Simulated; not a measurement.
Method: DFT PBE, scalar-relativistic, plane waves, PAW. All cells share a 420 eV cutoff and Γ-centred k meshes spaced at most about 0.3 Å⁻¹ (about 0.25 or finer for metals, 2π included). No spin polarisation.

These are static total energies at zero pressure.

Two forms of Sb2O were relaxed alike.

A.

```yaml
crystal:
  lattice:
    - [3.13907, 0.00000, 0.00000]
    - [0.00000, 3.13907, 0.00000]
    - [0.00000, 0.00000, 6.43033]
  atoms:
    - { symbol: Sb, position: [0.00000, 0.50000, 0.26759] }
    - { symbol: Sb, position: [0.50000, 0.00000, 0.73241] }
    - { symbol: O, position: [0.00000, 0.00000, 0.00000] }
```

B.

```yaml
crystal:
  lattice:
    - [-2.20076, 2.20076, 3.99488]
    - [2.20076, -2.20076, 3.99488]
    - [2.20076, 2.20076, -3.99488]
  atoms:
    - { symbol: Sb, position: [0.25201, 0.25201, 0.00000] }
    - { symbol: Sb, position: [0.74799, 0.74799, 0.00000] }
    - { symbol: O, position: [0.50000, 0.50000, 0.00000] }
```

Problem. Which would you expect to be lower, and how large is the difference?

Solution. B is lower, by 48 meV/atom. A has space group P-4m2 (No. 115), 21.1 Å³/atom and no gap on its mesh; B has space group I4/mmm (No. 139), 25.8 Å³/atom and no gap. Counting O atoms around Sb (those within 1.25 times the shortest such distance or 1.15 times the sum of covalent radii, 1.27 where that leaves under three), A has Sb 2 and B has Sb 1. In A, Sb is surrounded by 2 O at 2.33 Å; O is surrounded by 4 Sb at 2.33 Å. In B, Sb is surrounded by 1 O at 1.98 Å; around O lie 2 Sb at 1.98 Å. Both come from invented guesses.

Weakly bound directions are ill-defined at this level, which has no dispersion term (P-4m2), and this can change margins and order among such cells. Spin–orbit coupling, which can matter for Sb, is left out. Cells relaxed within their symmetry can be saddle points.
